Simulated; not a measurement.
**Notes on MnSb**

```
Mn Sb
1.0
     0.00000    2.80875    2.80875
     2.80875    0.00000    2.80875
     2.80875    2.80875    0.00000
Mn Sb
1 1
Direct
  0.00000 0.00000 0.00000
  0.50000 0.50000 0.50000
```

Level: PBE, collinear spin; 420 eV; 7×7×7 Γ-centred mesh; fermi-dirac occupations (width 0.0585 eV); the program, fixed geometry.

Magnetic state (reached from a saved solution, and it need not be the lowest): Mn1 down.

(1) Give the spin moments.

(2) Metal or insulator?

(3) Which element gives electrons and which takes them?

(4) What do density and ELF say about some of the short contacts?

Origin: a known structure type with other elements, at an estimated volume, so it need not be a known compound.

Results:

(1) Mn1 -3.92 μB of spin moment in Bader basins; net size 3.78 μB a cell.

(2) It is a metal, with about 0.95 states/eV a cell as the mean within 0.25 eV of the Fermi level, mostly Mn d (47 %) and Sb p (40 %).

(3) Bader charges in e: Mn +0.57, Sb -0.57. In the mean Mn gives up most and Sb takes most.

(4) Mn–Sb at 2.81 Å: least valence density 0.28 e/Å³ and ELF 0.39 there. These are pseudo-fields; inside the PAW spheres they differ from the all-electron ones.

The run behind this (2 atoms in its input) took 13 s (wall time) on one thread (processor not recorded). The program was a development build.
